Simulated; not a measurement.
An input:

```yaml
crystal:
  lattice:
    - [2.617614951, 0.0, 0.0]
    - [0.0, 2.617614951, 0.0]
    - [0.0, 0.0, 2.617614951]
  atoms:
    - { symbol: Mo, position: [0.0, 0.0, 0.0] }
hamiltonian:
  xc: rpbe
  pseudopotentials:
    kind: paw
    paw:
      Mo: "pseudopotentials/Mo.paw"
basis:
  ecutwfc: 420
  fft_grid_basis: typed
kpoints:
  mp_grid: { grid: [20, 20, 20], shift: [0, 0, 0] }
magnetization:
  spin_polarized: false
scf:
  occupations: { method: fermi_dirac, width: 0.1 }
output:
  write_density: true
  write_potential: true
  elf: true
  volumetric_format: npy
```

Terminal output

```
Engine: dft, aarch64-unknown-linux-gnu
Pseudopotentials: kind: paw
Pseudopotential: Mo, paw, valence charge 14, recommended cutoff 420 eV (normal) 
Functional definition: RPBE
  parameter kappa = 0.804
  parameter beta = 0.06672455060314922
  exchange = rpbe_x(kappa = kappa, mu = beta*pi^2/3)
  correlation = pbe_c(beta = beta)
Crystal: 1 atoms, lattice volume = 17.936 Å³
Basis set: ecut = 420 eV, 365 PW (Γ)
Bands: 11, of which v1, the nominal top of the filled ones, is band 7 counted from 1 (6 counted from 0)
Symmetry: 48 space group operations
Space group: Pm-3m (ITA 221), of the structure as read, at distance tolerance 2.6e-5 Å
k-points: 286 of 8000
Non-local potential: Mo, projectors of the file, l = 0: 3, l = 1: 2, l = 2: 2, l = 3: 1
PAW form: soft (Blöchl's): semilocal exchange-correlation on the pseudo side does not see the compensation charge
PAW frozen core: Mo, regenerated for the run's functional, and the local potential with it (the file was generated under x = pbe(κ = 0.804, μ = 0.2195149727645171), c = pbe(β = 0.06672455060314922))
PAW one-centre angular grid: Mo, 590 points (default); XC on 64 Gauss nodes
Initial density: superposition of atomic densities (neutral atoms: chi_scale 0, normalization atom), corrected by the library's trained network
Initial wavefunctions: pseudopotential atomic-orbital guess
Functional: x = rpbe, c = pbe(β = 0.06672455060314922)
SCF iter   1: F=—  HF=-4961.906079 eV  |F-HF|=—  |Δ(HF+E_count)|=         —  Δρ=4.53e-3  dr2=1.02e-3  ethr=1.77e-3  ⟨swp⟩=5.0  Hψ=18419  notcnv=0
SCF iter   2: F=—  HF=-4961.906348 eV  |F-HF|=—  |Δ(HF+E_count)|=   2.70e-4  Δρ=2.68e-3  dr2=3.81e-4  ethr=7.30e-6  ⟨swp⟩=1.8  Hψ=6085  notcnv=0
SCF iter   3: F=—  HF=-4961.906557 eV  |F-HF|=—  |Δ(HF+E_count)|=   2.09e-4  Δρ=2.93e-4  dr2=1.25e-5  ethr=2.72e-6  ⟨swp⟩=2.1  Hψ=3638  notcnv=0
SCF iter   4: F=—  HF=-4961.906553 eV  |F-HF|=—  |Δ(HF+E_count)|=   3.60e-6  Δρ=8.38e-5  dr2=6.62e-7  ethr=8.91e-8  ⟨swp⟩=2.2  Hψ=4919  notcnv=0
iter 5 did not close the SCF: its close was put off for the readings that it lacked (scf_convergence_deferred on its scf_iter line)
SCF iter   5: F=-4961.906553 eV  HF=-4961.906553 eV  |F-HF|=2.20e-8  |Δ(HF+E_count)|=   2.29e-7  Δρ=2.43e-5  dr2=6.81e-8  ethr=4.73e-9  ⟨swp⟩=2.0  Hψ=3724  notcnv=0
SCF iter   6: F=-4961.906553 eV  HF=-4961.906553 eV  |F-HF|=2.30e-9  |Δ(HF+E_count)|=   2.18e-9  Δρ=5.54e-6  dr2=3.24e-9  ethr=4.87e-10  ⟨swp⟩=1.0  Hψ=8585  notcnv=0
SCF 1 converged in 6 iterations: F = -4961.906553 eV  dr2 = 3.24e-9
SCF converged after 6 iterations
Free energy (F): -4961.906553 eV
Harris-Foulkes:  -4961.906553 eV  (|F-HF|=2.30e-9)
Internal energy: -4961.870308 eV  (E = F + TS)
E sigma→0 (E₀):  -4961.888431 eV
Entropy (-TS):   -0.036245 eV (-36.245 meV/atom)
Fermi energy:    17.869895 eV
--- Per-component energies (eV) ---
  E_band       = -95.724020
  E_kinetic    = 440.589823
  E_local      = -942.068569  (includes V_loc(G=0)·N_el)
  E_nonlocal   = 143.889843
  E_hartree    = 316.783387
  E_xc         = -182.703315
  E_vxc        = -227.648847  (∫ρ·V_xc dr)
  E_paw        = -3208.673577  (= ΣΔE_a)
  E_vpaw       = -144.051352  (= ΣTr[D̂ρ^β])
  E_aug_tail   = 0.000048  (compensation charges beyond the density's cutoff)
  E_ewald      = -1529.596866
  E_core_change = -0.091083  (= ΣΔE_core)
  E_smearing   = -0.036245  (= −TS)
  E_closure    = 0.000000  (closes the sum)
  Σ components = -4961.906553   (vs F -4961.906553, Δ=0.00e0)
--- Band table (eV; the first three rows and the last of 286) ---
  k-point 0: bands = ["-43.2055", "-16.5216", "-16.5216", "-16.5216", "11.5207", "13.8487", "13.8487", "21.6206", "21.6206", "21.6206", "33.1802"]
  k-point 1: bands = ["-43.2011", "-16.5582", "-16.5185", "-16.5185", "11.5965", "13.8676", "13.9311", "21.5170", "21.5170", "21.6280", "32.7686"]
  k-point 2: bands = ["-43.1883", "-16.6635", "-16.5096", "-16.5096", "11.8115", "13.9230", "14.1807", "21.2294", "21.2294", "21.6496", "31.7863"]
  k-point 285: bands = ["-42.6750", "-17.5315", "-17.5315", "-17.5315", "14.3046", "14.3046", "14.3046", "23.9668", "23.9668", "25.6431", "30.4148"]
```

Cost: the run behind this took 2.1 s on 2 threads (processor not recorded). The program was a development build.
